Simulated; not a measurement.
All numbers below come from an electronic-structure code, DFT PBE, scalar-relativistic, plane waves, PAW. All cells share a 420 eV cutoff and Γ-centred k meshes spaced at most about 0.3 Å⁻¹ (about 0.25 or finer for metals, 2π included). No spin polarisation.

Temperature and zero-point effects are left out.

Two relaxed structures of In₃BiO₃:

A.

```cif
data_structure
_symmetry_space_group_name_H-M 'R3m:H'
_symmetry_Int_Tables_number 160
_cell_length_a 8.0104
_cell_length_b 8.0104
_cell_length_c 7.8058
_cell_angle_alpha 90.000
_cell_angle_beta 90.000
_cell_angle_gamma 120.000
_cell_volume 433.77
loop_
_atom_site_label
_atom_site_type_symbol
_atom_site_symmetry_multiplicity
_atom_site_Wyckoff_symbol
_atom_site_fract_x
_atom_site_fract_y
_atom_site_fract_z
_atom_site_occupancy
In1 In 9 b 0.32528 0.16264 0.52574 1
Bi1 Bi 3 a 0.00000 0.00000 0.97067 1
O1 O 9 b 0.13884 0.86116 0.46404 1
```

B.

```cif
data_structure
_symmetry_space_group_name_H-M 'P4/mmm'
_symmetry_Int_Tables_number 123
_cell_length_a 3.2737
_cell_length_b 3.2737
_cell_length_c 11.2878
_cell_angle_alpha 90.000
_cell_angle_beta 90.000
_cell_angle_gamma 90.000
_cell_volume 120.97
loop_
_atom_site_label
_atom_site_type_symbol
_atom_site_symmetry_multiplicity
_atom_site_Wyckoff_symbol
_atom_site_fract_x
_atom_site_fract_y
_atom_site_fract_z
_atom_site_occupancy
In1 In 1 a 0.00000 0.00000 0.00000 1
In2 In 2 h 0.50000 0.50000 0.25825 1
Bi1 Bi 1 b 0.00000 0.00000 0.50000 1
O1 O 1 c 0.50000 0.50000 0.00000 1
O2 O 2 g 0.00000 0.00000 0.18859 1
```

Task: Which would you expect to be lower, and how large is the difference?

Result: A is lower, by 142 meV/atom. A has space group R3m (No. 160), 20.7 Å³/atom and a gap of 0.36 eV on its mesh; B has space group P4/mmm (No. 123), 17.3 Å³/atom and no gap. Counting O atoms around Bi and In (those within 1.25 times the shortest such distance or 1.15 times the sum of covalent radii, 1.27 where that leaves under three; a plus sign parts nearer from farther groups; the shortest distance is added where it exceeds 1.18 times the sum of covalent radii; a slash parts the counts of unlike sites), A has In 3, Bi 3 from 3.0 Å and B has In 4+1/6, Bi 2 from 3.5 Å. The lower one is the more open, so pressure narrows the difference. In A, In is surrounded by 3 O at 2.17 Å and 1 Bi at 2.93 Å; Bi is surrounded by 3 In at 2.93 Å and 3 O at 3.02 Å; O is surrounded by 3 In at 2.17 Å and 1 Bi at 3.02 Å. In B, In on a site of symmetry 4/mmm is surrounded by 2 O at 2.13 Å and 4 O at 2.31 Å; Bi is surrounded by 4 Bi at 3.27 Å, 2 O at 3.52 Å and 8 In at 3.58 Å; O on a site of symmetry 4/mmm is surrounded by 4 In at 2.31 Å; 2 more sites not described. Both come from invented guesses.

These runs have no spin–orbit coupling, which can matter for Bi. Kohn–Sham gaps at this level usually fall short of measured ones. The missing spin–orbit coupling can work the other way here. Cells relaxed within their symmetry can be saddle points.
